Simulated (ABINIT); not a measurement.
A run of ABINIT 10.8.3 (patched build) is set up as follows.

The input run.abi:

```
# Pseudopotentials
pp_dirpath "./"
pseudos "Sc.upf, B.upf"

# Structure
acell 3*1.0
rprim
     5.2290739151     0.0000000000     0.0000000000
     0.0000000000     5.2290739151     0.0000000000
     0.0000000000     0.0000000000     5.2290739151
ntypat 2
znucl 21 5
natom 2
typat 1 2
xred
     0.4824030000     0.4965470000     0.4968940000
     0.0048010000    -0.0213420000    -0.0063500000
chkprim 0
chksymtnons 0
tolsym 1.0e-6

# Plane-wave basis
ecut 40.2

# k points
kptopt 1
ngkpt 8 8 8
nshiftk 1
shiftk 0.0 0.0 0.0

# Exchange and correlation
ixc -116133

# Bands and occupations
nband 11
occopt 3
tsmear 0.05 eV

# SCF cycle
nstep 100
tolvrs 1.0e-10

# Output
iomode 3
prtwf 0
prtden 0
prteig 0
prtebands 0
enunit 2
```

Potentials or basis: PseudoDojo NC SR PBEsol v0.4 stringent.

Run with:

```bash
$ abinit run.abi > log 2>&1
```

(1) What does it give for the pressure?

(2) What does it give for the largest force?

(3) What does it give for the band gap on the k mesh?

Results:

(1) 32.2 GPa.

(2) 0.628 eV/Å.

(3) none (metal or under the smearing width).

The PBEsol single point behind this (2 atoms in its input) took 76 s (wall time) on one thread of Intel Xeon 6975P-C (Granite Rapids). The host was shared with other jobs, which can slow a run.
